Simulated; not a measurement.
**LaSb (zincblende) under strain**

LaSb in the zincblende structure, relaxed with r2SCAN in a plane-wave code. Space group F-43m (No. 216), cubic; a = 7.274 Å in the conventional setting, 48.11 Å³ an atom. La has 4 Sb at 3.15 Å; Sb has 4 La at 3.15 Å.

The axes x, y and z are those of this cell:
```yaml
crystal:
  lattice:
    - [0.00000, 3.63697, 3.63697]
    - [3.63697, 0.00000, 3.63697]
    - [3.63697, 3.63697, 0.00000]
  atoms:
    - { symbol: La, position: [0.00000, 0.00000, 0.00000] }
    - { symbol: Sb, position: [0.25000, 0.25000, 0.25000] }
```

Unstrained: PBE gives a direct gap of 1.310 eV at W. The r2SCAN gap is direct at W: 1.539 eV. HSE06 gives a direct gap of 1.837 eV at W. Meshes: PBE 6×6×6, r2SCAN 6×6×6, HSE06 4×4×4. Strains are changes of length per length, and xy shears are angles. After each strain the atoms were relaxed again with r2SCAN within the symmetry that the strain leaves, so tilts or polar shifts that break it weren't tested; points keep the names that they have in the unstrained zone. Values at 0 K without nuclear motion; spin polarisation is off, and the phase may be a hypothetical one.

Changes of the least gap in eV (an overlap counts as a negative gap):

| strain | volume change (%) | space group | PBE | r2SCAN | HSE06 | energy rise, r2SCAN (meV/atom) |
| --- | --- | --- | --- | --- | --- | --- |
| epitaxial -2.88 % in the xy plane, free normal strain +4.99 % | -1.0 | I-4m2 | – | – | -0.186 | – |
| xy shear, engineering strain (angle) +0.61 % | 0.0 | Imm2 | – | – | 0.000 | – |

Epitaxial -2.88 % in the xy plane, free normal strain +4.99 %. HSE06: the gap goes from 1.837 to 1.651 eV (-0.186 eV); the edges move from W to X.

Xy shear, engineering strain (angle) +0.61 %. HSE06: the gap goes from 1.837 to 1.837 eV (0.000 eV).

No spin-orbit coupling is included; it can move band edges with weight on the heavy atoms by tenths of an eV.

The meshes of the hybrids are coarse, so their gaps aren't converged to the digits shown.

Wall-clock times with 2 atoms in the input: PBE single point, 2.2 s; r2SCAN single point, 4.4 s; HSE06 single point (3 runs), 67 s to 1.8 min each. They ran on 4 threads of AMD EPYC (Zen 3), where recorded. Launch command of the longest: `dft run input.yaml --threads 4 --pin off --max-ram 3686MiB --backend cpu --events-out ev --progress --plain --runs-dir out`. The times give a sense of scale, and aren't a controlled comparison. Some hosts were shared, so the times are rough. The program was a development build.
